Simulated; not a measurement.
## Structure optimisation: aluminium, simple cubic

The calculation used DFT, PBE, plane waves (420 eV) with PAW, scalar-relativistic.

k-point mesh 12×12×12, Fermi-Dirac smearing 0.1 eV, no spin polarisation. Cell and atoms relax.

Starting structure:

```yaml
crystal:
  lattice:
    - [2.6173666896, 0.0, 0.0]
    - [0.0, 2.6173666896, 0.0]
    - [0.0, 0.0, 2.6173666896]
  atoms:
    - { symbol: Al, position: [0.0, 0.0, 0.0] }
hamiltonian:
  xc: pbe
  pseudopotentials:
    kind: paw
    paw:
      Al: "pseudopotentials/Al.paw"
basis:
  ecutwfc: 420
  fft_grid_basis: typed
kpoints:
  mp_grid: { grid: [12, 12, 12], shift: [0, 0, 0] }
magnetization:
  spin_polarized: false
scf:
  occupations: { method: fermi_dirac, width: 0.1 }
relax:
  max_steps: 60
  f_tol: 0.01
  cell: {}
```

Problem. The pressure at the start is 8.5 GPa. By how much does the volume change?

Solution. From 17.93 to 20.16 Å³ per atom, 12.5 %. The final cell has a = 2.722 Å.

Problem. How much energy does the relaxation gain?

Solution. 53.1 meV per atom.

Path of the relaxation (the plane waves are chosen anew near the end, which can shift the energy a little):

```tsv
step	E − E(final) (meV/atom)	V (Å³/atom)	P (GPa)	max force (eV/Å)
0	53.13	17.931	8.48	0.000
1	2.79	19.696	1.32	0.000
2	1.16	20.060	0.21	0.000
3	1.13	20.132	0.01	0.000
4	0.01	20.132	0.09	0.000
5	0.01	20.164	0.00	0.000
6	0.00	20.164	0.00	0.000
```

Run time: the PBE relaxation behind this took 5.9 s on one thread of Intel Xeon Platinum 8259CL (Skylake/Cascade Lake). Launch command: `dft run input.yaml --threads 1 --pin off --max-ram 3584MiB --backend cpu --events-out ev --progress --plain --runs-dir out`. The host was shared with other jobs. The program was a development build.
